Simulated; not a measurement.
**MgO: sound and stiffness along [100], [110] and [111]**

Method: DFT HSE06, scalar-relativistic, plane waves, PAW. Cutoff 420 eV, 6×6×6 k-points (Γ-centred), fixed occupations. No spin polarisation.

The cell is fixed (symmetry leaves no force on the atoms) and stands under -0.1 GPa:
```yaml
crystal:
  lattice:
    - [0.00000, 2.28220, 2.28220]
    - [2.28220, 0.00000, 2.28220]
    - [2.28220, 2.28220, 0.00000]
  atoms:
    - { symbol: Mg, position: [0.00000, 0.00000, 0.00000] }
    - { symbol: O, position: [0.25000, 0.25000, 0.25000] }
```

The cell is the ideal cubic zincblende prototype; this isn't the usual structure of the compound.

With ions relaxed, on the cubic axes: C11 = 155.8, C12 = 111.1, C44 = 88.3 GPa. The density is 2.815 g/cm³.

**Question.** Is the crystal stable against strain, and how anisotropic is it?

**Answer.** Born's conditions hold: C11 + 2C12 = 378.1, C11 − C12 = 44.7 and C44 = 88.3 GPa are all positive. B = (C11 + 2C12)/3 = 126.0 GPa. The two shear moduli are C44 and C′ = (C11 − C12)/2 = 22.4 GPa, so Zener's ratio is A = C44/C′ = 3.95: the tetragonal shear C′ is the soft one, as in many fcc and bcc metals and zincblende crystals. The Cauchy pressure C12 − C44 is 22.8 GPa; it would vanish for pair forces between atoms on inversion centres at zero pressure, and a positive value is usual with metallic or many-body binding, and where atoms off inversion centres relax under shear, which lowers C44.

**Question.** Give the sound speeds along the three symmetry directions.

**Answer.** The Christoffel equation gives ρv² for each branch:
```
direction branch                    ρv²    GPa v (m/s)
    [100]              L                    C11  155.8     7440
    [100]         T (×2) C44   88.3     5601
    [110]              L   (C11 + C12 + 2C44)/2  221.8     8876
    [110]   T, u ∥ [001]                    C44   88.3     5601
    [110]  T, u ∥ [1-10]          (C11 − C12)/2   22.4     2819
    [111]              L  (C11 + 2C12 + 4C44)/3  243.8     9305
    [111]         T (×2) (C11 − C12 + C44)/3   44.3     3969
```

In a piezoelectric crystal some branches stiffen further, which is left out.

**Question.** How does Young's modulus depend on direction?

**Answer.** Inverting gives S11 = 15.783, S12 = -6.569, S44 = 11.325 TPa⁻¹. Along a unit vector (l, m, n), 1/E = S11 − 2(S11 − S12 − S44/2)(l²m² + m²n² + n²l²), where the last bracket is 0, 1/4 and 1/3 for [100], [110] and [111]: E = 63, 134 and 215 GPa. With A > 1 the body diagonal is stiffest. For a film on (001), the biaxial modulus is C11 + C12 − 2C12²/C11 = 109 GPa and the normal strain is −2C12/C11 = -1.43 times the in-plane one.

Cost: 2 runs of about 10 core-minutes in all, on Arm Neoverse V2 (shared hosts).

Zincblende MgO resists compression far better than tetragonal shear, and the slowest wave, at 2819 m/s along [110] with [1-10] polarisation, carries that soft shear directly. The reason lies in the tetrahedral network. Its bonds point along the body diagonals, so a tetragonal shear leaves their lengths unchanged to first order and is opposed mainly by bond bending. In so ionic a compound the directional covalency that stiffens bond angles is weak, which probably accounts for the small C′. The shear governed by C44 does stretch and compress bonds, although sublattice displacement relieves part of the strain. Pulling along [111] likewise loads one set of bonds head-on, in keeping with the highest Young's modulus there. The positive Cauchy pressure is therefore no sign of metallic bonding in this ionic oxide. The constants describe the four-coordinated polymorph and shouldn't be carried over to the denser, stiffer rocksalt form. Stability against homogeneous strain establishes neither stability against finite-wavelength phonons nor a barrier to transformation into rocksalt.
